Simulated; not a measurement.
Computed with an electronic-structure code, DFT PBE, scalar-relativistic, plane waves, PAW. All cells share a 420 eV cutoff and Γ-centred k meshes spaced at most about 0.3 Å⁻¹ (about 0.25 or finer for metals, 2π included). No spin polarisation.

These are static total energies at zero pressure.

Two forms of RbLaSn3 were relaxed alike.

A. Space group P6_3/mmc (No. 194), hexagonal, a = 7.631 Å, c = 7.631 Å. Rb is surrounded by 6 Sn at 3.85 Å and 6 Sn at 4.17 Å; La is surrounded by 6 Sn at 3.33 Å and 2 La at 3.82 Å; around Sn lie 2 Sn at 2.90 Å, 2 La at 3.33 Å, 2 Rb at 3.85 Å and 2 Rb at 4.17 Å.

B. Space group R3m (No. 160), trigonal, a = 8.231 Å, c = 11.025 Å. Rb is surrounded by 3 Sn at 3.92 Å, 6 Sn at 4.18 Å, 1 La at 4.46 Å, 3 La at 4.82 Å and 3 Sn at 4.89 Å; La has 3 Sn at 3.16 Å, 3 Sn at 3.44 Å, 1 Rb at 4.46 Å and 3 Rb at 4.82 Å; Sn has 2 Sn at 2.88 Å, 1 La at 3.16 Å, 1 La at 3.44 Å, 1 Rb at 3.92 Å, 2 Rb at 4.18 Å, 4 Sn at 4.55 Å and 1 Rb at 4.89 Å.

Question: Which form is favoured at zero pressure, and by what margin per atom?

Answer: A is lower, by 48 meV/atom. A has space group P6_3/mmc (No. 194), 38.5 Å³/atom and no gap on its mesh; B has space group R3m (No. 160), 43.1 Å³/atom and no gap. Counting all near atoms (those within 1.25 times the shortest distance at each site; a plus sign parts nearer from farther groups), A has Rb 12+6, La 6+2, Sn 2+2 and B has Rb 16, La 6, Sn 4. The denser one is the lower, and pressure would at first widen the difference. Both come from invented guesses. The lowest form computed isn't among them: it has space group Pmmm (No. 47), 35.7 Å³/atom and lies 164 meV/atom below the best shown.

Cells relaxed within their symmetry can be saddle points. Some candidate types were left out of the draw beforehand, so a known form may be missing.
